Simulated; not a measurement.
# Polymorphs of Zn3CdTe4

Method: DFT PBE, scalar-relativistic, plane waves, PAW. Settings: cutoff 420 eV, Γ-centred meshes spaced at most about 0.3 Å⁻¹, and about 0.25 Å⁻¹ or finer for metals (2π included), Gaussian smearing. No spin polarisation.

Formation energies are uncorrected and refer to the elements' standard structures at the same level.

Temperature and zero-point effects are left out. Larger cells and other orderings weren't all tried, so the list isn't exhaustive. These runs have no spin–orbit coupling, which can matter for Te. Kohn–Sham gaps at this level usually fall short of measured ones. The missing spin–orbit coupling can work the other way here. The reference form of Te is held partly by dispersion forces, which this level lacks.

Invented guesses were relaxed alike, and ends that match in structure were merged. ΔE counts from the first row. Coordination counts Te atoms around Cd and Zn (those within 1.25 times the shortest such distance or 1.15 times the sum of covalent radii). The ends were matched against large subsets of the Crystallography Open Database and the Materials Project, so a missing match doesn't prove that a structure is unreported.

```json
{"#": "1", "reached from": "Zn and Cd ordered on zinc blende sites", "type and space group": "P-4m2 (No. 115)", "atoms": "8", "Å³/atom": "31.1", "coordination": "Zn 4, Cd 4", "ΔE (meV/atom)": "0", "gap on mesh (eV)": "0.88", "in databases": "no match"}
{"#": "2", "reached from": "Zn and Cd ordered on zinc blende sites", "type and space group": "P-43m (No. 215)", "atoms": "8", "Å³/atom": "31.1", "coordination": "Zn 4, Cd 4", "ΔE (meV/atom)": "1", "gap on mesh (eV)": "0.89", "in databases": "no match"}
{"#": "3", "reached from": "Zn and Cd ordered on rock salt sites", "type and space group": "Cmmm (No. 65)", "atoms": "8", "Å³/atom": "25.2", "coordination": "Zn 6, Cd 6", "ΔE (meV/atom)": "271", "gap on mesh (eV)": "0.00", "in databases": "no match"}
```

The first two are tied within the noise. The first: Space group P-4m2 (No. 115), tetragonal, a = 4.441 Å, c = 12.615 Å. Around Zn on a site of symmetry 2mm lie 4 Te at 2.68–2.69 Å; around Zn on a site of symmetry -4m2 lie 4 Te at 2.69 Å; Cd has 4 Te at 2.84 Å; around Te on its first site lie 4 Zn at 2.69 Å; Te on its second site has 2 Zn at 2.68 Å and 2 Cd at 2.84 Å. Its energy over the elements is −0.458 eV/atom. Whether it is stable depends on the other phases of the system, which aren't compared here. An observed structure of this formula, if there is one, may be missing.

```
Zn Cd Te
1.0
     4.44089    0.00000    0.00000
     0.00000    4.44089    0.00000
     0.00000    0.00000   12.61477
Zn Cd Te
3 1 4
Direct
  0.00000 0.00000 0.75958
  0.50000 0.50000 0.00000
  0.00000 0.00000 0.24042
  0.50000 0.50000 0.50000
  0.50000 0.00000 0.87982
  0.00000 0.50000 0.12018
  0.50000 0.00000 0.35990
  0.00000 0.50000 0.64009
```

The second: Space group P-43m (No. 215), cubic, a = 6.288 Å. Zn has 4 Te at 2.69 Å; around Cd lie 4 Te at 2.82 Å; Te is surrounded by 3 Zn at 2.69 Å and 1 Cd at 2.82 Å. Counting Te atoms around Cd and Zn, the first and the second both have Zn 4, Cd 4. Cells relaxed within their symmetry can be saddle points.

```cif
data_structure
_symmetry_space_group_name_H-M 'P-43m'
_symmetry_Int_Tables_number 215
_cell_length_a 6.2876
_cell_length_b 6.2876
_cell_length_c 6.2876
_cell_angle_alpha 90.000
_cell_angle_beta 90.000
_cell_angle_gamma 90.000
_cell_volume 248.57
loop_
_atom_site_label
_atom_site_type_symbol
_atom_site_symmetry_multiplicity
_atom_site_Wyckoff_symbol
_atom_site_fract_x
_atom_site_fract_y
_atom_site_fract_z
_atom_site_occupancy
Zn1 Zn 3 d 0.50000 0.00000 0.00000 1
Cd1 Cd 1 b 0.50000 0.50000 0.50000 1
Te1 Te 4 e 0.75934 0.24066 0.75934 1
```
